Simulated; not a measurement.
Input and command of a calculation (plane waves; scalar-relativistic PAW potentials unless the input names others):

```yaml
crystal:
  lattice:
    - [4.6290992912, 0.0, 0.0]
    - [0.0, 4.6290992912, 0.0]
    - [0.0, 0.0, 3.8577368731]
  atoms:
    - { symbol: Mn, position: [0.0, 0.0, 0.0], spin: 5.18 }
    - { symbol: Cl, position: [0.0, 0.5, 0.5], spin: -0.29 }
    - { symbol: Cl, position: [0.5, 0.0, 0.5], spin: -0.29 }
    - { symbol: Cl, position: [0.5, 0.5, 0.0], spin: -0.33 }
basis:
  ecutwfc: "20 eV"
kpoints:
  mp_grid: { grid: [10, 10, 10] }
hamiltonian:
  xc: pbe
scf:
  occupations: { method: gaussian, width: 0.1 }
  max_iter: 50
output:
  forces: true
  eigenvalues: true
  stress: true
magnetization:
  spin_polarized: true
```

```bash
dft run input.yaml --threads 1 --pin off --max-ram 2560MiB --backend cpu --events-out ev --progress --plain --runs-dir out
```

Question: What is wrong with this input?

Answer: The program refuses it, because of a cutoff far too low (basis.ecutwfc: 420 → "20 eV"). With the sound run's settings it is accepted.

Abridged log:
```
Error: inconsistent input (basis.ecutwfc, kpoints): the smallest per-k basis holds n_pw = 8 plane waves (k-point 125, counted from 0 among those solved) but the deck needs at least 21 band(s) per channel, and no run solves more bands than the smallest per-k basis has plane waves; raise basis.ecutwfc until the smallest per-k basis, which caps the automatic band count, holds at least 21 plane waves
```